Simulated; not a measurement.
YAu2:

```
Y Au
1.0
     4.24998    0.00000    0.00000
     0.00000    4.24998    0.00000
     0.00000    0.00000    4.21099
Y Au
1 2
Direct
  0.00000 0.00000 0.00000
  0.00000 0.50000 0.50000
  0.50000 0.00000 0.50000
```

The cell was built by a generator and needn't be a form met in nature.

```yaml
Program: an electronic-structure code
Task: relaxation of cell and atoms
Functional: BLYP
Potentials_or_basis: built-in PAW
Cutoff: "420 eV (not typed: the program's choice for these potentials)"
k_mesh: 6 × 6 × 6
Occupations: fermi-dirac, width 0.05 eV
Spin: no spin polarisation
```

At the start: volume 25.35 Å³/atom.

**Question.** How do energy, volume and symmetry change on relaxing?

**Answer.** It ends after 8 steps and the volume is 27.72 Å³/atom (+9.3 %); space group P4/mmm (No. 123, to 0.05 Å).

Step by step:
| step | energy change (eV) | largest force (eV/Å) | volume (Å³) |
| --- | --- | --- | --- |
| 1 | 0.0000 | 0.0000 | 76.06 |
| 2 | -0.0539 | 0.0000 | 85.25 |
| 3 | -0.0959 | 0.0000 | 82.57 |
| 4 | -0.1111 | 0.0000 | 81.96 |
| 5 | -0.1161 | 0.0000 | 82.61 |
| 6 | -0.1172 | 0.0000 | 82.99 |
| 7 | -0.1173 | 0.0000 | 83.16 |
| 8 | -0.1183 | 0.0000 | 83.16 |

Final structure:
```
CELL_PARAMETERS angstrom
4.57402 0.00000 0.00000
0.00000 4.57402 0.00000
0.00000 0.00000 3.97500
ATOMIC_POSITIONS crystal
Y 0.00000 0.00000 0.00000
Au 0.00000 0.50000 0.50000
Au 0.50000 0.00000 0.50000
```

Caveat: the plane-wave basis is chosen anew once the cell has moved, so the energies of steps on either side of that aren't comparable; the PAW data sets come from PBE, with cores solved anew for the run's functional, which leaves a small shift of forces and pressure.

Cost: the BLYP cell relaxation behind this (3 atoms in its input) took 27 s of wall time on 2 threads of Arm Neoverse V1, with a peak memory of 0.41 GiB. Launch command: `dft run input.yaml --threads 2 --pin off --max-ram 5632MiB --backend cpu --events-out ev --progress --plain --runs-dir out`. The host was shared, so the time is rough. The program was a development build.
